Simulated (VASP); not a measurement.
Write the native input for VASP 6.6.1 that does the following.

| Property | Result |
| --- | --- |
| Task | single point |
| Functional | PBE |
| Potentials or basis | VASP PAW PBE potentials, release 64 (Si, H) |
| Cutoff | 400 eV |
| k mesh | 1 × 1 × 1 |
| Occupations | gaussian, width 0.05 eV |
| Spin | no spin polarisation |
| Further INCAR settings | LREAL = Auto; ALGO = Normal; EDIFF = 1e-07; NBANDS = 144; ISYM = 0 |

The structure of Si8H3 lies in POSCAR:

```
Si8H3                                   
1.0
    7.6805938572      7.6805938572      0.0000000000
   -7.6805938572      7.6805938572      0.0000000000
    0.0000000000      0.0000000000     23.4276500000
  Si              H             
    48    18
Selective dynamics
Direct
     0.6957784246666862    0.3011754981526751    0.4071522296127262   T   T   T
     0.8172430022715150    0.6808441801729510    0.4101247896733087   T   T   T
     0.0597213604227262    0.9443737549142622    0.4085522553888927   T   T   T
     0.3053003589675166    0.1946052479276131    0.4306530249836810   T   T   T
     0.9651725937569028    0.5378421050275088    0.4398379489656930   T   T   T
     0.2110560879294541    0.7900996442669604    0.4251920533561532   T   T   T
     0.4602679583184581    0.0337503590160772    0.4445368333704662   T   T   T
     0.5488056111449611    0.4482667624367923    0.4231184706056729   T   T   T
     0.8789338117634935    0.3899616436855014    0.3767250150645966   T   T   T
     0.8765705712638450    0.8722304146471279    0.3738941816164474   T   T   T
     0.1366016214783763    0.1273630268396774    0.3748965563284412   T   T   T
     0.3777532507520611    0.3655142617260238    0.3773763007136328   T   T   T
     0.1136591107684049    0.6261829202747952    0.3774875072280204   T   T   T
     0.3744199670335091    0.8904692545700944    0.3784852921790613   T   T   T
     0.6051202267777949    0.1183319158806753    0.3790891800449485   T   T   T
     0.6251923903483207    0.6184629773269738    0.3756543673672060   T   T   T
     0.0003177047847593    0.2524171184277881    0.3226326508983436   T   T   T
     0.0052568460211800    0.7481177476005624    0.3121800891787862   T   T   T
     0.2518115669471684    0.9976109620987961    0.3132250615071858   T   T   T
     0.4988568923890846    0.2496585585028417    0.3148436201796385   T   T   T
     0.2487446504633866    0.4991444301470395    0.3246995280889502   T   T   T
     0.4974080919104887    0.7543385969815740    0.3239977557264846   T   T   T
     0.7438799677499844    0.0029114304982920    0.3224907329074485   T   T   T
     0.7510419964908529    0.4995476709684082    0.3130677139612782   T   T   T
     0.8731436848506176    0.1265414726071570    0.2643320969517645   T   T   T
     0.8762448383578106    0.6254868624638925    0.2569236939700694   T   T   T
     0.1255735799240345    0.8768362735352229    0.2565009108359362   T   T   T
     0.3752394081762104    0.1247166153045585    0.2572726160100291   T   T   T
     0.1261463662667632    0.3754493268760118    0.2633522209794614   T   T   T
     0.3739443925428750    0.6257681338823413    0.2651730003357884   T   T   T
     0.6243850074896474    0.8739659721796753    0.2632055657520448   T   T   T
     0.6221641089454342    0.3754325048656205    0.2582956153864166   T   T   T
     0.7501454796636206    0.2497604654261111    0.2029257639863998   T   T   T
     0.7483999427507374    0.7517149808882106    0.2023342187035776   T   T   T
     0.9966763730064455    0.0033277068980809    0.2027724148741112   T   T   T
     0.2486791839982916    0.2515823593419604    0.2024344694347354   T   T   T
     0.0026184354524145    0.4981186205345905    0.2021875214321458   T   T   T
     0.2519791095325759    0.7481039370637085    0.2026324645773454   T   T   T
     0.5014710887625963    0.9977015272543923    0.2021755246025362   T   T   T
     0.4967923546615933    0.5029629659120524    0.2031433420590970   T   T   T
     0.8750000000000000    0.3750000000000000    0.1455075519999980   F   F   F
     0.8750000000000000    0.8750000000000000    0.1455075519999980   F   F   F
     0.1250000000000000    0.1250000000000000    0.1455075519999980   F   F   F
     0.3750000000000000    0.3750000000000000    0.1455075519999980   F   F   F
     0.1250000000000000    0.6250000000000000    0.1455075519999980   F   F   F
     0.3750000000000000    0.8750000000000000    0.1455075519999980   F   F   F
     0.6250000000000000    0.1250000000000000    0.1455075519999980   F   F   F
     0.6250000000000000    0.6250000000000000    0.1455075519999980   F   F   F
     0.9516281893000027    0.2983718106999973    0.1067115139999970   F   F   F
     0.7983718106999973    0.4516281893000027    0.1067115139999970   F   F   F
     0.9516281893000027    0.7983718106999973    0.1067115139999970   F   F   F
     0.7983718106999973    0.9516281893000027    0.1067115139999970   F   F   F
     0.2016281893000027    0.0483718106999973    0.1067115139999970   F   F   F
     0.0483718106999973    0.2016281893000027    0.1067115139999970   F   F   F
     0.4516281893000027    0.2983718106999973    0.1067115139999970   F   F   F
     0.2983718106999973    0.4516281893000027    0.1067115139999970   F   F   F
     0.2016281893000027    0.5483718106999973    0.1067115139999970   F   F   F
     0.0483718106999973    0.7016281893000027    0.1067115139999970   F   F   F
     0.4516281893000027    0.7983718106999973    0.1067115139999970   F   F   F
     0.2983718106999973    0.9516281893000027    0.1067115139999970   F   F   F
     0.7016281893000027    0.0483718106999973    0.1067115139999970   F   F   F
     0.5483718106999973    0.2016281893000027    0.1067115139999970   F   F   F
     0.7016281893000027    0.5483718106999973    0.1067115139999970   F   F   F
     0.5483718106999973    0.7016281893000027    0.1067115139999970   F   F   F
     0.2283629735283805    0.7710792948694706    0.4880630063378286   T   T   T
     0.2551639392386448    0.2369092004925308    0.4872548565923653   T   T   T
```

The cell was built by a generator and needn't be a form met in nature.

One way to write it, as run:

INCAR

```
SYSTEM = Si8H3
PREC = Accurate ; ENCUT = 400
EDIFF = 1E-7 ; ISMEAR = 0
SIGMA = 0.05 ; LREAL = Auto
LASPH = .TRUE. ; NELM = 100
ALGO = Normal ; ISIF = 2
LWAVE = .FALSE. ; LCHARG = .FALSE.
GGA = PE ; NBANDS = 144
ISYM = 0 ; LUSENCCL = .FALSE.
```

KPOINTS

```
regular mesh
0
G
  1 1 1
  0 0 0
```

Potentials or basis: VASP PAW PBE potentials, release 64 (Si, H).

Run with:

```console
$ cat potpaw_PBE.64/Si/POTCAR potpaw_PBE.64/H/POTCAR > POTCAR
$ mpirun -np 1 vasp_gam > vasp.out
```

It gave:

The largest force is 0.380 eV/Å and the band gap on the k mesh is 0.49 eV, direct.

It took 2.1 min on 1 × NVIDIA H100 80GB with 1 thread of AMD EPYC 7R13 Processor (Zen 3), on a shared host, peak memory 1.9 GiB.
